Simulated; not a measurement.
**Energy, volume and coordination in Ge₄BC₃**

Computed with DFT PBE, scalar-relativistic, plane waves, PAW. All cells share a 420 eV cutoff and Γ-centred k meshes spaced at most about 0.3 Å⁻¹ (about 0.25 or finer for metals, 2π included). No spin polarisation.

These are static total energies at zero pressure. Rows are sorted by volume; energies count from the lowest form computed. Coordination counts C atoms around B and Ge (those within 1.25 times the shortest such distance or 1.15 times the sum of covalent radii, 1.27 where that leaves under three; the shortest distance is added where it exceeds 1.18 times the sum of covalent radii; a slash parts the counts of unlike sites).

| row | form | source | atoms | coordination | V (Å³/atom) | gap on mesh (eV) | ΔE (meV/atom) |
| --- | --- | --- | --- | --- | --- | --- | --- |
| 1 | P3m1 | invented | 8 | Ge 1/3/4, B 6 from 3.4 Å | 12.7 | 0 | 67 |
| 2 | Pmn2_1 | invented | 16 | Ge 3, B 12 from 3.3 Å | 12.8 | 0 | 101 |
| 3 | I-42m | invented | 8 | Ge 3, B 12 from 3.3 Å | 12.8 | 0 | ? |
| 4 | P-43m | invented | 8 | Ge 3, B 12 from 3.3 Å | 12.8 | 0 | 105 |
| 5 | P6/mmm | invented | 16 | Ge 6 from 3.6 Å/4+6 from 3.6 Å, B 3 | 14.3 | 0 | 0 |

The cell of row 3:

```
Ge B C
1.0
    -2.32952    2.32952    4.70380
     2.32952   -2.32952    4.70380
     2.32952    2.32952   -4.70380
Ge B C
4 1 3
Direct
  0.12701 0.12701 0.50638
  0.62063 0.62063 0.49362
  0.37937 0.87299 0.00000
  0.87299 0.37937 0.00000
  0.00000 0.00000 0.00000
  0.50000 0.50000 0.00000
  0.25000 0.75000 0.50000
  0.75000 0.25000 0.50000
```

Task: Estimate the missing energy, and say where the row ranks.

Result: 98 meV/atom, which puts it above row 1 and level, within the accuracy, with row 2. The shortest distance is 2.01 Å (Ge–C) in row 3 and 1.47 Å (C–C) in the lowest form (row 5). The lowest form (row 5) holds Ge–Ge nets (shortest 2.58 Å) and C–C units of three or more atoms (shortest 1.47 Å); in row 3 the shortest Ge–Ge distance is 3.25 Å and the shortest C–C distance is 3.29 Å.

An observed structure of this formula, if there is one, may be missing.

The k mesh leaves some 4 meV/atom of noise in the energy of each metallic cell. Weakly bound directions are ill-defined at this level, which has no dispersion term (P6/mmm), and this can change margins and order among such cells. In P3m1, I-42m, P-43m an odd number of electrons in the primitive cell allows no gap without spin; a larger cell or a magnetic state could open one. Even the lowest of the cells shown lies +0.41 eV/atom against the elements. Cells relaxed within their symmetry can be saddle points. Some types were kept out of the candidates beforehand, so the set may lack a known form.
